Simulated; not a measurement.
# What settings do to one calculation: Ba started on a Ti site in rutile TiO2, 12 atoms, charge 0

unnamed code (PAW, plane waves), atoms fixed. The base input:

```yaml
crystal:
  lattice:
    - [4.591414, 0.000000, 0.000000]
    - [0.000000, 4.591414, 0.000000]
    - [0.000000, 0.000000, 5.877742]
  atoms:
    - { symbol: Ti, position: [0.997046, 0.008663, 0.000869] }
    - { symbol: Ti, position: [0.002874, 0.001238, 0.500735] }
    - { symbol: Ti, position: [0.499165, 0.497758, 0.751252] }
    - { symbol: Ba, position: [0.494063, 0.501859, 0.249732] }
    - { symbol: O, position: [0.308716, 0.303857, 0.998955] }
    - { symbol: O, position: [0.302522, 0.308343, 0.495236] }
    - { symbol: O, position: [0.692568, 0.685359, 0.999578] }
    - { symbol: O, position: [0.695671, 0.700201, 0.499023] }
    - { symbol: O, position: [0.196944, 0.805073, 0.250033] }
    - { symbol: O, position: [0.190974, 0.800912, 0.748437] }
    - { symbol: O, position: [0.810428, 0.200451, 0.251752] }
    - { symbol: O, position: [0.801231, 0.195800, 0.753204] }
kpoints:
  mp_grid: { grid: [2, 2, 2], shift: [0.5, 0.5, 0.5] }
hamiltonian:
  xc: pbesol
scf:
  occupations: { method: fermi_dirac, width: 0.01 }
output:
  forces: true
  eigenvalues: true
  stress: true
  populations: true
```

Command:

```sh
dft run in.yaml --threads 8 --pin off --max-ram 13300MiB --runs-dir r --events-out ev --progress --plain
```

It converged in 10 iterations and 0.8 s of wall time on a shared host; largest force component 5.94 eV/Å, pressure 40.25 GPa. The cutoff was the default, 420 eV. The base isn't a converged reference: it has few k points, and its atoms are unrelaxed. Each run below changes the keys shown and caps the iterations.

```
run                                                                changed         ending  iterations  free energy less the base (meV per atom)  rms change of forces (eV/Å)  change of pressure (GPa)  wall time (s, shared host)
  1                                   initial_magnetization 4, max_iter 50      converged          18                                      -0.1                        0.198                     -0.02                     2.1 CPU
  2              mixing algorithm anderson, occupations fixed, max_iter 50      converged          14                                      16.6                        0.928                     -0.64                     0.8 CPU
  3                                          mixing beta 0.01, max_iter 80      converged          13                                       0.0                        0.000                      0.00                     0.9 CPU
  4                         max_iter 2, k points a 1×1×2 mesh centred on Γ  not converged           –                                         –                            –                         –                           –
  5                     initial_magnetization 8, width 0.2 eV, max_iter 50      converged          14                                     -33.7                        0.468                      0.08                     1.8 CPU
  6  occupations gaussian, max_iter 90, k points a 3×3×3 mesh centred on Γ      converged           9                                     -10.6                        0.455                     -0.45                     1.1 CPU
  7              mixing algorithm broyden, dispersion d3bjatm, max_iter 60      converged          13                                other zero                        0.004                     -3.10                     0.9 CPU
  8        xc_grid 2 (2 is the default), occupations gaussian, max_iter 60      converged           9                                       0.2                        0.068                      0.01                     0.6 CPU
  9                         ecutrho_ratio 8, max_iter 100, total_charge -1      converged          11                                other zero                        1.053                      0.09                     0.9 CPU
 10     mixing algorithm anderson, mixing beta 0.1, xc revpbe, max_iter 90      converged          22                                other zero                        0.117                     11.65                     0.9 CPU
```

«Other zero»: another functional, charge or dispersion term moves the zero of energy, so the difference says nothing of accuracy.

Which changes leave the result alone, and which of the same physical model moves the forces most?

The forces move by under 0.002 eV/Å in run 3. Run 2 (mixing algorithm anderson, occupations fixed, max_iter 50) moves them most among the runs with the same functional, charge and dispersion term, by 0.928 eV/Å.

Why did some runs give no result?

- run 4: did not converge after 2 iterations: dr2 = 6.01e-1 (threshold 1.00e-7), under the density mixer `msr1`, which `scf.mixing.algorithm: auto` chose by the deck's other keys (type `scf.mixing.algorithm: msr1` to keep it);

Hardware used for the timed runs behind this: 8 threads of Intel Xeon 6975P-C. The machines were shared, and the program was a development build.
